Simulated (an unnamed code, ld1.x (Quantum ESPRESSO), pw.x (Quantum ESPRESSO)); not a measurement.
## oxygen (O): does the PAW potential hold in the solid?

```
Element                 : O (Z = 8)
Generator               : ld1.x (Quantum ESPRESSO) 7.5
Type                    : PAW
Functional              : PBEsol
Relativity              : scalar-relativistic
Frozen core             : [He]
Valence charge          : 6
Reference configuration : 2s2 2p2 (charge +2)
Partial waves           : 2s (bound): rcut 0.80, rcutus 0.95 bohr; 2s channel at -2.85 Ry: rcut 0.80, rcutus 0.95 bohr; 2p (bound): rcut 1.00, rcutus 1.05 bohr; 2p channel at -2.55 Ry: rcut 1.00, rcutus 1.05 bohr
Local potential         : all-electron potential smoothed inside 0.90 bohr (lloc = -1)
Core correction         : Bessel-smoothed model core, default radius (core density twice the valence density)
Augmentation charge     : PSQ, radius 0.65 bohr
```

Crystal test: fcc O in pw.x 7.5, no spin, 18³ k-points, Fermi–Dirac smearing 0.01 Ry, cutoffs 100/900 Ry. The reference is all-electron LAPW (unnamed code) with the same functional, mesh and smearing; V0 and B0 come from Birch–Murnaghan fits to the pressures at five volumes. Errors are pseudo minus all-electron; Δ is the rms difference of the E(V) curves that follow from these fits, minima aligned, over ±6 % about the mean V0. Mesh and smearing are coarse, so the numbers serve the comparison and aren't converged zero-temperature values; the lattice is a test structure that the element need not adopt. Spin polarisation is left out.

All-electron: a0 = 3.112 Å (V0 = 7.53 Å³/atom), B0 = 168.2 GPa.

Question: How far does the potential miss the all-electron equation of state?

Answer: mean pressure error (GPa): +0.59; a0 (Å): 3.116; a0 error (%): +0.12; B0 error (%): -2.2; Δ (meV/atom): 1.0.

```tsv
V (Å³/atom)	P all-electron (GPa)	P pseudo (GPa)
7.148	10.00	10.52
7.336	4.75	5.33
7.524	0.20	0.80
7.712	-3.74	-3.13
7.900	-7.15	-6.52
```

Question: At the middle volume, how do free energy and pressure move when the wave cutoff is lowered (ecutrho held at 900 Ry)?

Answer:

| cutoff (Ry) | shift of F (meV/atom) | shift of P (GPa) |
| --- | --- | --- |
| 45 | +1084.6 | -90.39 |
| 60 | +105.3 | -15.03 |
| 80 | +3.9 | +0.32 |

Input at the middle volume:

```
&control
  calculation='scf', prefix='x', pseudo_dir='./', outdir='./tmp', tstress=.true., disk_io='low'
/
&system
  ibrav=0, nat=1, ntyp=1, ecutwfc=100, ecutrho=900, nbnd=10,
  occupations='smearing', smearing='fd', degauss=0.01
/
&electrons
  conv_thr=1e-09, mixing_beta=0.4, electron_maxstep=70
/
ATOMIC_SPECIES
O 1.0 O.UPF
CELL_PARAMETERS angstrom
  0.00000000 1.55527168 1.55527168
  1.55527168 0.00000000 1.55527168
  1.55527168 1.55527168 0.00000000
ATOMIC_POSITIONS crystal
O 0.0000 0.0000 0.0000
K_POINTS automatic
18 18 18 0 0 0
```

```bash
pw.x < O.scf.in > O.scf.out
```

Lines of the output:

```
Message from routine setup:
     using ibrav=0 with symmetry is DISCOURAGED, use correct ibrav instead
     lattice parameter (alat)  =       4.1564  a.u.
     unit-cell volume          =      50.7745 (a.u.)^3
     number of electrons       =         6.00
     number of Kohn-Sham states=           10
     kinetic-energy cutoff     =     100.0000  Ry
     charge density cutoff     =     900.0000  Ry
     scf convergence threshold =      1.0E-09
     Exchange-correlation= SLA  PW   PSX  PSC
     number of k points=   195  Fermi-Dirac smearing, width (Ry)=  0.0100
     iteration #  1     ecut=   100.00 Ry     beta= 0.40
     total energy              =     -40.79857843 Ry
     estimated scf accuracy    <       1.10519541 Ry
     iteration #  2     ecut=   100.00 Ry     beta= 0.40
     total energy              =     -40.81313406 Ry
     estimated scf accuracy    <       0.11737086 Ry
     iteration #  3     ecut=   100.00 Ry     beta= 0.40
     total energy              =     -40.83574491 Ry
     estimated scf accuracy    <       0.00043953 Ry
     iteration #  4     ecut=   100.00 Ry     beta= 0.40
     total energy              =     -40.83484635 Ry
     estimated scf accuracy    <       0.00258089 Ry
     iteration #  5     ecut=   100.00 Ry     beta= 0.40
     total energy              =     -40.83533725 Ry
     estimated scf accuracy    <       0.00000034 Ry
     iteration #  6     ecut=   100.00 Ry     beta= 0.40
     total energy              =     -40.83533730 Ry
     estimated scf accuracy    <       0.00000045 Ry
     iteration #  7     ecut=   100.00 Ry     beta= 0.40
     total energy              =     -40.83533741 Ry
     estimated scf accuracy    <       0.00000002 Ry
     iteration #  8     ecut=   100.00 Ry     beta= 0.40
     total energy              =     -40.83533741 Ry
     estimated scf accuracy    <          1.7E-09 Ry
     iteration #  9     ecut=   100.00 Ry     beta= 0.40
     the Fermi energy is     5.7147 ev
!    total energy              =     -40.83533741 Ry
     estimated scf accuracy    <          1.6E-11 Ry
     smearing contrib. (-TS)   =      -0.00498293 Ry
     The total energy is F=E-TS. E is the sum of the following terms:
     one-electron contribution =      -1.32942502 Ry
     hartree contribution      =       4.75431427 Ry
     xc contribution           =     -10.92922919 Ry
     ewald contribution        =     -28.07977668 Ry
     one-center paw contrib.   =      -5.24623786 Ry
     convergence has been achieved in   9 iterations
          total   stress  (Ry/bohr**3)                   (kbar)     P=        8.03
```

The run at the middle volume (195 k-points, 9 iterations) took about 22 s on one core of a shared host (Neoverse-V2, 96 threads, 742 GiB, load 34).
